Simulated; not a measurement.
KYO2, ordered on the rocksalt lattice (R-3m) with 4 atoms a cell was relaxed with 3 functionals, cell and atoms free, the symmetry of the start kept (meshes: PBE 8×8×8, r2SCAN 8×8×8, PBEsol 8×8×8). (Calculated; spin-unpolarised; the phase may be known or hypothetical.)

The PBE result:
```yaml
crystal:
  lattice:
    - [1.73960, 1.00436, 6.25053]
    - [-1.73960, 1.00436, 6.25053]
    - [0.00000, -2.00872, 6.25053]
  atoms:
    - { symbol: K, position: [0.00000, 0.00000, 0.00000] }
    - { symbol: Y, position: [0.50000, 0.50000, 0.50000] }
    - { symbol: O, position: [0.22840, 0.22840, 0.22840] }
    - { symbol: O, position: [0.77160, 0.77160, 0.77160] }
```

Space group R-3m (No. 166), trigonal; conventional cell a = 3.479 Å, c = 18.752 Å, 16.38 Å³ an atom. K is surrounded by 6 O at 2.81 Å; Y is surrounded by 6 O at 2.32 Å; O is surrounded by 3 Y at 2.32 Å and 3 K at 2.81 Å.

(1) Order the functionals by the relaxed volume, smallest first.
A. r2SCAN
B. PBE
C. PBEsol

(2) How does the cell change with r2SCAN?

(3) What lattice does PBEsol give?

(4) Held at the r2SCAN cell, what mean stress does PBE find, and does its sign point to its own minimum?

## Answers

(1) C (15.72 Å³/atom), A (16.02 Å³/atom), B (16.38 Å³/atom).

(2) a = 3.456 Å, c = 18.582 Å; the volume differs by -2.2 % from PBE's. Around K lie 6 O at 2.79 Å; around Y lie 6 O at 2.30 Å; around O lie 3 Y at 2.30 Å and 3 K at 2.79 Å.

(3) a = 3.437 Å, c = 18.444 Å; the volume differs by -4.0 % from PBE's. Around K lie 6 O at 2.77 Å; around Y lie 6 O at 2.29 Å; around O lie 3 Y at 2.29 Å and 3 K at 2.77 Å.

(4) Yes. PBE +2.04 GPa, and its relaxed volume is +2.3 % from r2SCAN's. Compression counts positive, so a positive stress asks for a larger cell.

Wall time of the runs with 4 atoms in the input: PBE band structure, 2.5 s; PBEsol relaxation, 12 s; PBE relaxation, 14 s; r2SCAN relaxation, 21 s. They ran on 2 threads of Intel Xeon 6975P-C (Granite Rapids). Launch command: `dft run input.yaml --threads 2 --pin off --max-ram 2211MiB --backend cpu --events-out ev --progress --plain --runs-dir out`. The times give a sense of scale, and aren't a controlled comparison. The hosts were shared with other jobs. The program was a development build.
